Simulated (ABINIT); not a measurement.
# TaSBr (Cm) in ABINIT: single point with PBEsol

Aim: the single point of TaSBr with PBEsol.

Program: ABINIT 10.8.3 (patched build). These are calculated values, not measurements. Logs are shortened: lines on timing, memory, paths and dates and some standing lists are left out, and cuts for length are marked. The log counts tension as positive stress, the text compression.

## 1. Starting point

It takes space group Cm (No. 8, monoclinic). The conventional cell has a = 5.971 Å, b = 5.624 Å, c = 4.041 Å, α = 90.00°, β = 94.42°, γ = 90.00°. Around Ta (site symmetry m) lie 1 Br at 1.23 Å. S (site symmetry m) has 4 Ta at 3.04 to 3.47 Å and 4 Br at 3.19 to 3.38 Å as nearest neighbours. Br (site symmetry m) has 1 Ta at 1.23 Å as nearest neighbours.

The cell was built by a generator and needn't be a form met in nature.

## 2. Single point, PBEsol

Input file run.abi:

```
pp_dirpath "./"
pseudos "Ta.GGA_PBE-dft.xml, S.GGA_PBE-dft.xml, Br.GGA_PBE-dft.xml"

acell 4.1011987412 4.1011987412 4.0409974031 Angstrom
rprim
     0.7279414480    -0.6856392990     0.0000000000
     0.7279414480     0.6856392990     0.0000000000
    -0.0770670577     0.0000000000     0.9970259117
ntypat 3
znucl 73 16 35
natom 3
typat 1 2 3
xred
     0.5740000000     0.5740000000     0.3650000100
     0.0000000000     0.0000000000     0.0000000000
     0.4170000000     0.4170000000     0.5440000300
chkprim 0
chksymtnons 0
tolsym 1.0e-6

ecut 15.4
pawecutdg 30.8
pawxcdev 0
pawovlp -1

kptopt 1
ngkpt 5 5 5
nshiftk 1
shiftk 0.0 0.0 0.0

ixc -116133

nband 17
occopt 3
tsmear 0.05 eV

nstep 100
tolvrs 1.0e-9

iomode 3
prtwf 0
prteig 0
prtebands 0
prtden 1
prtvha 1
prtvclmb 1
prtpot 1
```

Potentials or basis: unnamed-code PAW PBE default generated set, frozen core.

The run is started by

```bash
$ abinit run.abi > log 2>&1
```

run.abo:

```text
[... set-up lines left out ...]
 ETOT  1  -79.390396271031    -7.939E+01 2.454E+00 2.037E+01
 ETOT  2  -80.140714329266    -7.503E-01 3.467E-02 8.981E+00
 ETOT  3  -80.073123484806     6.759E-02 5.275E-03 5.589E-01
 ETOT  4  -80.072977330510     1.462E-04 1.680E-03 9.028E-02
 ETOT  5  -80.072777107189     2.002E-04 2.332E-03 1.145E-02
 ETOT  6  -80.072752117466     2.499E-05 3.772E-04 1.318E-03
 ETOT  7  -80.072754967927    -2.850E-06 3.244E-04 1.082E-04
 ETOT  8  -80.072755129905    -1.620E-07 4.059E-05 1.178E-05
 ETOT  9  -80.072755136827    -6.922E-09 3.049E-05 1.173E-06
 ETOT 10  -80.072755137794    -9.673E-10 3.753E-06 1.246E-07
 ETOT 11  -80.072755137657     1.374E-10 2.814E-06 1.495E-08
 ETOT 12  -80.072755137676    -1.889E-11 3.479E-07 4.894E-09
 ETOT 13  -80.072755137670     5.244E-12 2.640E-07 2.446E-10

 At SCF step   13       nres2   =  2.45E-10 < tolvrs=  1.00E-09 =>converged.

 Cartesian components of stress tensor (hartree/bohr^3)
  sigma(1 1)= -1.72396968E-02  sigma(3 2)=  0.00000000E+00
  sigma(2 2)=  4.64236357E-04  sigma(3 1)=  1.27758487E-02
  sigma(3 3)= -8.94844580E-03  sigma(2 1)=  0.00000000E+00

--- !ResultsGS
iteration_state: {dtset: 1, }
comment   : Summary of ground state results
lattice_vectors:
- [  5.6416499,  -5.3138022,   0.0000000, ]
- [  5.6416499,   5.3138022,   0.0000000, ]
- [ -0.5885132,   0.0000000,   7.6136671, ]
lattice_lengths: [   7.75014,    7.75014,    7.63638, ]
lattice_angles: [ 93.216,  93.216,  86.572, ] # degrees, (23, 13, 12)
lattice_volume:   4.5649434E+02
convergence: {deltae:  5.244E-12, res2:  2.446E-10, residm:  2.640E-07, diffor: null, }
etotal    :  -8.00727551E+01
entropy   :   0.00000000E+00
fermie    :   1.78014234E-01
cartesian_stress_tensor: # hartree/bohr^3
- [ -1.72396968E-02,   0.00000000E+00,   1.27758487E-02, ]
- [  0.00000000E+00,   4.64236357E-04,   0.00000000E+00, ]
- [  1.27758487E-02,   0.00000000E+00,  -8.94844580E-03, ]
pressure_GPa:   2.5227E+02
xred      :
- [  5.7400E-01,   5.7400E-01,   3.6500E-01, Ta]
- [  0.0000E+00,   0.0000E+00,   0.0000E+00,  S]
- [  4.1700E-01,   4.1700E-01,   5.4400E-01, Br]
cartesian_forces: # hartree/bohr
- [  4.32846950E+00,   3.80300306E-17,  -3.14744590E+00, ]
- [ -1.02244943E-02,  -4.94078557E-17,   1.27789528E-02, ]
- [ -4.31824501E+00,   1.13778251E-17,   3.13466695E+00, ]
force_length_stats: {min:   1.63658767E-02, max:   5.35182809E+00, mean:   3.56807967E+00, }
...

 Integrated electronic density in atomic spheres:
 ------------------------------------------------
 Atom  Sphere_radius  Integrated_density
    1        2.63806         14.03086436
    2        2.49066          4.92622251
    3        2.63806         11.32733360

================================================================================

 ----iterations are completed or convergence reached----

 Mean square residual over all n,k,spin=   39.929E-11; max=  26.401E-08
 reduced coordinates (array xred) for    3 atoms
       0.574000000000      0.574000000000      0.365000010000
       0.000000000000      0.000000000000      0.000000000000
       0.417000000000      0.417000000000      0.544000030000
 rms dE/dt=  2.0494E+01; max dE/dt=  2.6511E+01; dE/dt below (all hartree)
    1     -24.419778969317    -24.419778969317     26.511255431020
    2       0.057613527604      0.057613527604     -0.103023299870
    3      24.361956972732     24.361956972732    -26.407366203124

 cartesian coordinates (angstrom) at end:
    1      3.31360542480991     0.00000000000000     1.47057741909093
    2      0.00000000000000     0.00000000000000     0.00000000000000
    3      2.32043402519160     0.00000000000000     2.19176476215107

 cartesian forces (hartree/bohr) at end:
    1      4.32846950230127     0.00000000000000    -3.14744589836467
    2     -0.01022449432644    -0.00000000000000     0.01277895279887
    3     -4.31824500797483     0.00000000000000     3.13466694556579
 frms,max,avg= 2.5191645E+00 4.3284695E+00   1.232E-05  0.000E+00 -3.696E-05 h/b

 cartesian forces (eV/Angstrom) at end:
    1    222.57885096749737     0.00000000000000  -161.84817547355121
    2     -0.52576463752207    -0.00000000000000     0.65712017354616
    3   -222.05308632997526     0.00000000000000   161.19105530000505
 frms,max,avg= 1.2954065E+02 2.2257885E+02   6.334E-04  0.000E+00 -1.901E-03 e/A
 length scales=  7.750142408786  7.750142408786  7.636378367364 bohr
              =  4.101198741200  4.101198741200  4.040997403100 angstroms
 Fermi (or HOMO) energy (hartree) =   0.17801   Average Vxc (hartree)=  -0.37748
 Eigenvalues (hartree) for nkpt=  39  k points:
 kpt#   1, nband= 17, wtk=  0.00800, kpt=  0.0000  0.0000  0.0000 (reduced coord)
  -2.48411   -1.30629   -1.16009   -1.15732   -0.44248   -0.25878   -0.16925   -0.16577
   0.08002    0.10047    0.11011    0.13016    0.16116    0.16606    0.23184    0.32575
   0.33938
      occupation numbers for kpt#   1
   2.00000    2.00000    2.00000    2.00000    2.00000    2.00000    2.00000    2.00000
   2.00000    2.00000    2.00000    2.00000    1.99979    1.99702    0.00000    0.00000
   0.00000
 prteigrs : prtvol=0 or 1, do not print more k-points.

--- !EnergyTerms
iteration_state     : {dtset: 1, }
comment             : Components of total free energy in Hartree
kinetic             :  2.48350505164693E+01
hartree             :  2.23194428315265E+01
xc                  : -2.16701408385951E+01
Ewald energy        : -5.06730323373027E+01
psp_core            :  3.78731388258258E+00
local_psp           : -6.81495894205019E+01
PAW spherical_terms :  9.47941877853853E+00
internal            : -8.00715365872828E+01
'-kT*entropy'       : -1.21988032626915E-03
total_energy        : -8.00727564676091E+01
total_energy_eV     : -2.17889070402048E+03
...

--- !EnergyTermsDC
iteration_state     : {dtset: 1, }
comment             : '"Double-counting" decomposition of free energy'
band_energy         : -1.31880034595102E+01
Ewald energy        : -5.06730323373027E+01
psp_core            :  3.78731388258258E+00
xc_dc               : -2.89320899667673E+01
PAW spherical_terms :  8.93427662365353E+00
internal            : -8.00715352573441E+01
'-kT*entropy'       : -1.21988032626915E-03
total_energy_dc     : -8.00727551376704E+01
total_energy_dc_eV  : -2.17889066783101E+03
...

--- !EnergyTermsWithPAWCore
iteration_state     : {dtset: 1, }
comment             : 'Components of total free energy, including PAW core contributions'
Total energy        : -1.72358889361081E+04
Total energy DC     : -1.72358889347781E+04
Total energy (eV)   : -4.69012431133267E+05
Total energy DC (eV): -4.69012431097077E+05
...

 Cartesian components of stress tensor (hartree/bohr^3)
  sigma(1 1)= -1.72396968E-02  sigma(3 2)=  0.00000000E+00
  sigma(2 2)=  4.64236357E-04  sigma(3 1)=  1.27758487E-02
  sigma(3 3)= -8.94844580E-03  sigma(2 1)=  0.00000000E+00

-Cartesian components of stress tensor (GPa)         [Pressure=  2.5227E+02 GPa]
- sigma(1 1)= -5.07209392E+02  sigma(3 2)=  0.00000000E+00
- sigma(2 2)=  1.36583052E+01  sigma(3 1)=  3.75878446E+02
- sigma(3 3)= -2.63272365E+02  sigma(2 1)=  0.00000000E+00

== END DATASET(S) ==============================================================
================================================================================

 -outvars: echo values of variables after computation  --------
            acell      7.7501424088E+00  7.7501424088E+00  7.6363783674E+00 Bohr
           etotal     -8.0072755138E+01
            fcart      4.3284695023E+00  3.8030030646E-17 -3.1474458984E+00
                      -1.0224494326E-02 -4.9407855715E-17  1.2778952799E-02
                      -4.3182450080E+00  1.1377825068E-17  3.1346669456E+00
            rprim      7.2794144800E-01 -6.8563929900E-01  0.0000000000E+00
                       7.2794144800E-01  6.8563929900E-01  0.0000000000E+00
                      -7.7067057700E-02  0.0000000000E+00  9.9702591170E-01
           strten     -1.7239696837E-02  4.6423635658E-04 -8.9484458031E-03
                       0.0000000000E+00  1.2775848704E-02  0.0000000000E+00
           xangst      3.3136054248E+00  1.9271993871E-17  1.4705774191E+00
                       0.0000000000E+00  0.0000000000E+00  0.0000000000E+00
                       2.3204340252E+00  1.0796347251E-16  2.1917647622E+00
             xred      5.7400000000E-01  5.7400000000E-01  3.6500001000E-01
                       0.0000000000E+00  0.0000000000E+00  0.0000000000E+00
                       4.1700000000E-01  4.1700000000E-01  5.4400003000E-01
 Calculation completed.
```

Run time: 94 s. Hardware: 1 thread of Arm Neoverse V1, shared host; peak memory 0.31 GiB.

Results:

```yaml
Free_energy: -2178.8907 eV
Pressure: 252.3 GPa
Largest_force: 275.202 eV/Å
Band_gap_on_the_k_mesh: none (metal or under the smearing width)
```

Forces on the atoms (eV/Å):
```
Ta   222.579    0.000 -161.848
S     -0.526    0.000    0.657
Br  -222.053    0.000  161.191
```

Levels at points of the mesh, in eV from the Fermi level:
| k point | band 11 | band 12 | band 13 | band 14 | band 15 | band 16 |
| --- | --- | --- | --- | --- | --- | --- |
| (0.00, 0.00, 0.00) | -1.85 | -1.30 | -0.46 | -0.33 | 1.46 | 4.02 |

Caveat: the atomic spheres overlap; the pressure on the cell as given is tens of GPa; the PAW data sets were made with another functional, which shifts forces and pressure a little. Spin-orbit coupling is left out, which matters for the levels of Ta.
